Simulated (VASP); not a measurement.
# Pd (an interface model) in VASP: notebook, part 2 of 2

VASP 6.6.1. The steps go on from the part before.

### 3 Single point, PBE

This run uses another cell than the first one, of 15.31 Å³/atom, 1.002 times its volume.

The input, INCAR:

```
SYSTEM = Pd
  PREC = Accurate
  ENCUT = 520
  EDIFF = 1E-6
  ISMEAR = 1
  SIGMA = 0.1
  LREAL = .False.
  LASPH = .True.
  NELM = 100
  ALGO = Normal
  ISIF = 2
  LWAVE = .False.
  LCHARG = .False.
  GGA = PE
  KPAR = 4
```

The input, KPOINTS:

```
Automatic mesh
0
Gamma
  19 19 2
  0 0 0
```

The input, POSCAR:

```
Pd                                      
1.0
    2.7849541900      0.0000000000      0.0000000000
   -1.3924771500      2.4118411400      0.0000000000
    0.0000000000      0.0000000000     38.7443722849
  Pd            
    17
Direct
     1.0000000000000000    0.0000000000000000    0.0002824861050399
     0.3333330000000032    0.6666669999999968    0.0593173574599245
     0.6666669999999968    0.3333330000000032    0.1179534359028768
     0.0000000000000000    0.0000000000000000    0.1766239880950024
     0.3333330000000032    0.6666669999999968    0.2353627363793367
     0.6666669999999968    0.3333330000000032    0.2941205506839796
     0.0000000000000000    0.0000000000000000    0.3529249464098711
     0.3333330000000032    0.6666669999999968    0.4117561740899761
     0.6666669999999968    0.3333330000000032    0.4705882100000025
     0.0000000000000000    0.0000000000000000    0.5294202459100219
     0.3333330000000032    0.6666669999999968    0.5882514735901270
     0.6666669999999968    0.3333330000000032    0.6470558693160253
     0.0000000000000000    1.0000000000000000    0.7058137136206638
     0.3333330000000032    0.6666669999999968    0.7645524619049981
     0.6666669999999968    0.3333330000000032    0.8232230040971231
     1.0000000000000000    1.0000000000000000    0.8818590925400758
     0.3333330000000032    0.6666669999999968    0.9408939638949604
```

Potentials or basis: VASP PAW PBE potentials, release 64 (Pd).

Command:

```sh
> cat potpaw_PBE.64/Pd/POTCAR > POTCAR
> mpirun -np 4 vasp_std > vasp.out
```

OUTCAR:

```text
SYSTEM = Pd
   PREC = Accurate
   ENCUT = 520
   EDIFF = 1E-6
   ISMEAR = 1
   LREAL = .False.
   LASPH = .True.
   NELM = 100
   ISIF = 2
   GGA = PE

 ion  position               nearest neighbor table
   1  0.000  0.000  0.000-   2 2.80   2 2.80   2 2.80  17 2.81  17 2.81  17 2.81
   2  0.333  0.667  0.059-   3 2.78   3 2.78   3 2.78   1 2.80   1 2.80   1 2.80
   3  0.667  0.333  0.118-   2 2.78   2 2.78   2 2.78   4 2.78   4 2.78   4 2.78
   4  0.000  0.000  0.177-   3 2.78   3 2.78   3 2.78   5 2.79   5 2.79   5 2.79
   5  0.333  0.667  0.235-   4 2.79   4 2.79   4 2.79   6 2.79   6 2.79   6 2.79
   6  0.667  0.333  0.294-   5 2.79   5 2.79   5 2.79   7 2.79   7 2.79   7 2.79
[... 9 lines left out ...]
  16  0.000  0.000  0.882-  15 2.78  15 2.78  15 2.78  17 2.80  17 2.80  17 2.80
  17  0.333  0.667  0.941-  16 2.80  16 2.80  16 2.80   1 2.81   1 2.81   1 2.81

  LATTYP: Found a hexagonal cell.
 ALAT       =     2.7849541900
 C/A-ratio  =    13.9120321706

  Lattice vectors:

 A1 = (   2.7849541900,   0.0000000000,   0.0000000000)
 A2 = (  -1.3924771500,   2.4118411400,   0.0000000000)
 A3 = (   0.0000000000,   0.0000000000,  38.7443722849)

Analysis of symmetry for initial positions (statically):
=====================================================================
 Subroutine PRICEL returns:
 Original cell was already a primitive cell.

 Routine SETGRP: Setting up the symmetry group for a
 hexagonal supercell.

 Subroutine GETGRP returns: Found 12 space group operations
 (whereof  6 operations were pure point group operations)
 out of a pool of 24 trial point group operations.

The static configuration has the point symmetry C_3v.
 The point group associated with its full space group is D_3d.

Analysis of symmetry for dynamics (positions and initial velocities):
=====================================================================
 Subroutine PRICEL returns:
 Original cell was already a primitive cell.

 Routine SETGRP: Setting up the symmetry group for a
 hexagonal supercell.

 Subroutine GETGRP returns: Found 12 space group operations
 (whereof  6 operations were pure point group operations)
 out of a pool of 24 trial point group operations.

The dynamic configuration has the point symmetry C_3v.
 The point group associated with its full space group is D_3d.

 Subroutine INISYM returns: Found 12 space group operations
 (whereof  6 operations are pure point group operations),
 and found     1 'primitive' translations

----------------------------------------------------------------------------------------

                                     Primitive cell

  volume of cell :     260.2408

  direct lattice vectors                    reciprocal lattice vectors
     2.784954190  0.000000000  0.000000000     0.359072334  0.207310511  0.000000000
    -1.392477150  2.411841140  0.000000000     0.000000000  0.414621006  0.000000000
     0.000000000  0.000000000 38.744372285     0.000000000  0.000000000  0.025810200

  length of vectors
     2.784954190  2.784954272 38.744372285     0.414621018  0.414621006  0.025810200

  position of ions in fractional coordinates (direct lattice)
     0.000000000  0.000000000  0.000282486
     0.333333000  0.666667000  0.059317357
     0.666667000  0.333333000  0.117953436
     0.000000000  0.000000000  0.176623988
     0.333333000  0.666667000  0.235362736
[... 85 lines left out ...]
 [... further k-points ...]
   k-points           NKPTS =     80   k-points in BZ     NKDIM =     80   number of bands    NBANDS=    102
   number of dos      NEDOS =    301   number of ions     NIONS =     17
   total plane-waves  NPLWV = 165888
   dimension x,y,z NGX =    24 NGY =   24 NGZ =  288
   dimension x,y,z NGXF=    48 NGYF=   48 NGZF=  576
   ions per type =              17
   NGX,Y,Z   is equivalent  to a cutoff of  14.33, 14.33, 12.36 a.u.
   NGXF,Y,Z  is equivalent  to a cutoff of  28.65, 28.65, 24.72 a.u.
 SYSTEM =  Pd
   PREC   = accura    normal or accurate (medium, high low for compatibility)
   ISTART =      0    job   : 0-new  1-cont  2-samecut
   ICHARG =      2    charge: 1-file 2-atom 10-const
   ISPIN  =      1    spin polarized calculation?
   LNONCOLLINEAR =      F non collinear calculations
   LSORBIT =      F    spin-orbit coupling
   LASPH  =      T    aspherical Exc in radial PAW
   ENCUT  =  520.0 eV  38.22 Ry    6.18 a.u.   5.18  5.18 72.04*2*pi/ulx,y,z
   NELM   =    100;   NELMIN=  2; NELMDL= -5     # of ELM steps
   EDIFF  = 0.1E-05   stopping-criterion for ELM
   LREAL  =      F    real-space projection
   EDIFFG = 0.1E-04   stopping-criterion for IOM
   NSW    =      0    number of steps for IOM
   IBRION =     -1    ionic relax: 0-MD 1-quasi-New 2-CG
   NFREE  =      0    steps in history (QN), initial steepest desc. (CG)
   ISIF   =      2    stress and relaxation
   ISYM   =      2    0-nonsym 1-usesym 2-fastsym
   POTIM  = 0.5000    time-step for ionic-motion
   TEBEG  =    0.0;   TEEND  =   0.0 temperature during run
   PSTRESS=    0.0 pullay stress
   NELECT =     170.0000    total number of electrons
   NUPDOWN=      -1.0000    fix difference up-down
   EMIN   =  10.00;   EMAX   =-10.00  energy-range for DOS
   EFERMI =   0.00;   METHOD = LEGACY
   ISMEAR =     1;   SIGMA  =   0.10  broadening in eV -4-tet -1-fermi 0-gaus
   EFERMI_NEDOS =   21; number of points for ismear=-14 and -15
   IALGO  =     38    algorithm
   IMIX   =      4    mixing-type and parameters
     AMIX     =   0.40;   BMIX     =  1.00
     AMIX_MAG =   1.60;   BMIX_MAG =  1.00
  volume/ion in A,a.u.               =      15.31       103.31
  Fermi-wavevector in a.u.,A,eV,Ry     =   1.420472  2.684303 27.453029  2.017741
  Thomas-Fermi vector in A             =   2.541384
   LORBIT       =      0    0 simple, 1 ext, 2 COOP (PROOUT), +10 PAW based schemes
   GGA     = PE    functional components
   LHFCALC =     F    Hartree Fock is set to
   AEXX    =    0.0000 exact exchange contribution
   IVDW    =     0    specifies the selected vdW correction
   LEPSILON=     F    determine dielectric tensor
   LRPA    =     F    only Hartree local field effects (RPA)
 non-spin polarized calculation
 Methfessel and Paxton  Order N= 1 SIGMA  =   0.10
  energy-cutoff  :      520.00
  volume of cell :      260.24
 maximum number of plane-waves:      7060
 NGX is ok and might be reduce to    24
   NGX = 11   NGY = 11   NGZ =145

 number of electron     170.0000021 magnetization

 Free energy of the ion-electron system (eV)
  ---------------------------------------------------
  ext. energy  EPLUGINS =         0.00000000
  ---------------------------------------------------
  free energy    TOTEN  =       -88.61023825 eV

  energy without entropy =      -88.60012361  energy(sigma->0) =      -88.60686671

 E-fermi :   9.1691     XC(G=0): -12.9531

 val. band max:        9.1689075835   @ k =   0.2632   0.0000   0.0000
 cond. band min:       9.1704313197   @ k =   0.3158   0.0526   0.0000
 fundamental gap:      0.0015237362
 Fermi energy:         9.1690524153

 k-point     1 :       0.0000    0.0000    0.0000
  band No.  band energies     occupation
      1       2.3126      2.00000
      2       2.4267      2.00000
      3       2.4416      2.00000
      4       2.7795      2.00000
      5       2.7883      2.00000
      6       3.3037      2.00000
[... 2389 lines left out ...]
     96      12.2715      0.00000
     97      12.8546      0.00000

 [... further k-points ...]

 [bands above 97 left out]

------------------------ aborting loop because EDIFF is reached ----------------------------------------

  FORCE on cell =-STRESS in cart. coord.  units (eV):
  Direction    XX          YY          ZZ          XY          YZ          ZX
  --------------------------------------------------------------------------------------
  -------------------------------------------------------------------------------------
  Total       -0.2460774     -0.2460774      0.0125395      0.0000000      0.0000000     -0.0000000
  in kB       -1.5149799     -1.5149800      0.0771999      0.0000000      0.0000000     -0.0000000
  external PRESSURE =      -0.9842533 kB  Pullay stress =       0.0000000 kB

 VOLUME and BASIS-vectors are now :
 -----------------------------------------------------------------------------
  energy-cutoff  :      520.00
  volume of cell :      260.24
      direct lattice vectors                 reciprocal lattice vectors
     2.784954190  0.000000000  0.000000000     0.359072334  0.207310511  0.000000000
    -1.392477150  2.411841140  0.000000000     0.000000000  0.414621006  0.000000000
     0.000000000  0.000000000 38.744372285     0.000000000  0.000000000  0.025810200

 POSITION                                       TOTAL-FORCE (eV/Angst)
 -----------------------------------------------------------------------------------
      0.00000      0.00000      0.01094        -0.000000      0.000000     -0.002188
     -0.00000      1.60789      2.29821         0.000000     -0.000000      0.001333
      1.39248      0.80395      4.57003        -0.000000      0.000000     -0.002287
      0.00000      0.00000      6.84319         0.000000     -0.000000      0.002219
     -0.00000      1.60789      9.11898         0.000000     -0.000000      0.001945
      1.39248      0.80395     11.39552         0.000000     -0.000000      0.008555
[... 9 lines left out ...]
      0.00000      0.00000     34.16708        -0.000000      0.000000     -0.001333
     -0.00000      1.60789     36.45435         0.000000     -0.000000      0.002188
 -----------------------------------------------------------------------------------
    total drift:                                0.000299     -0.000173      0.001266

  FREE ENERGIE OF THE ION-ELECTRON SYSTEM (eV)
  ---------------------------------------------------
  free  energy   TOTEN  =       -88.6102382547 eV

  energy  without entropy=      -88.6001236092  energy(sigma->0) =      -88.60686671
```

Wall time 33 min (4 MPI ranks of AMD EPYC 9R14 (Zen 4), shared host); peak memory 1.4 GiB.

What came out:

```
Free energy            : -88.6102 eV
Pressure               : -0.1 GPa
Largest force          : 0.009 eV/Å
Band gap on the k mesh : none (metal or under the smearing width)
```

Forces on the atoms (eV/Å):
```
Pd   0.000  0.000 -0.002
Pd   0.000  0.000  0.001
Pd   0.000  0.000 -0.002
Pd   0.000  0.000  0.002
Pd   0.000  0.000  0.002
Pd   0.000  0.000  0.009
Pd   0.000  0.000  0.005
Pd   0.000  0.000 -0.001
Pd   0.000  0.000  0.000
Pd   0.000  0.000  0.001
Pd   0.000  0.000 -0.005
Pd   0.000  0.000 -0.009
Pd   0.000  0.000 -0.002
Pd   0.000  0.000 -0.002
Pd   0.000  0.000  0.002
Pd   0.000  0.000 -0.001
Pd   0.000  0.000  0.002
```
